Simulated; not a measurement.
The calculation used DFT PBE, scalar-relativistic, plane waves, PAW. Settings: cutoff 420 eV, Γ-centred meshes spaced at most about 0.3 Å⁻¹, and about 0.25 Å⁻¹ or finer for metals (2π included), Gaussian smearing. No spin polarisation.

Each guess is relaxed in cell and atoms at zero pressure, on a coarse mesh first where it starts far from rest and then on a converged one. The steps can't lower the symmetry of the start, but it can rise. Energies are static (0 K, no zero-point motion).

Two unrelaxed guesses for La3O2:

A.

```xyz
5
Lattice="4.7764 0.0000 0.0000 -2.3882 4.1365 0.0000 0.0000 0.0000 7.4951" Properties=species:S:1:pos:R:3 pbc="T T T"
La    0.0000    2.7577    1.0901
La    0.0000    0.0000    3.7476
La    2.3883    1.3788    6.4050
O     2.3883    1.3788    1.8878
O     0.0000    2.7577    5.6073
```

B.

```xyz
5
Lattice="3.2413 1.8714 2.6830 -3.2413 1.8714 2.6830 0.0000 -3.7428 2.6830" Properties=species:S:1:pos:R:3 pbc="T T T"
La    0.8201   -1.4204    4.0245
La    0.8201    1.4204    4.0245
La   -1.6401    0.0000    4.0245
O     0.0000    0.0000    2.0525
O     0.0000    0.0000    5.9965
```

Question: Do they relax into the same structure? If not, which is lower?

Answer: No. A ends lower, by 258 meV/atom. A: P-3m1 at 29.6 Å³/atom → P-3m1 at 22.3 Å³/atom; B: R32 at 19.5 Å³/atom → R32 at 21.4 Å³/atom. Counting O atoms around La (those within 1.25 times the shortest such distance or 1.15 times the sum of covalent radii, 1.27 where that leaves under three; a slash parts the counts of unlike sites), the end of A has La 3/6 and the end of B has La 4. End of A. Conventional cell: a = 3.689 Å, c = 9.458 Å. La on a site of symmetry 3m is surrounded by 3 O at 2.66 Å; around La on a site of symmetry -3m lie 6 O at 2.53 Å; O has 6 La at 2.53–2.66 Å. End of B. Conventional cell: a = 6.196 Å, c = 9.653 Å. La is surrounded by 4 O at 2.60–2.63 Å; around O lie 6 La at 2.60–2.63 Å.

Ends held by symmetry can be saddle points. In P-3m1, R32 an odd number of electrons in the primitive cell allows no gap without spin; a larger cell or a magnetic state could open one. A magnetic state wasn't ruled out in cells without spin, among them P-3m1, R32.
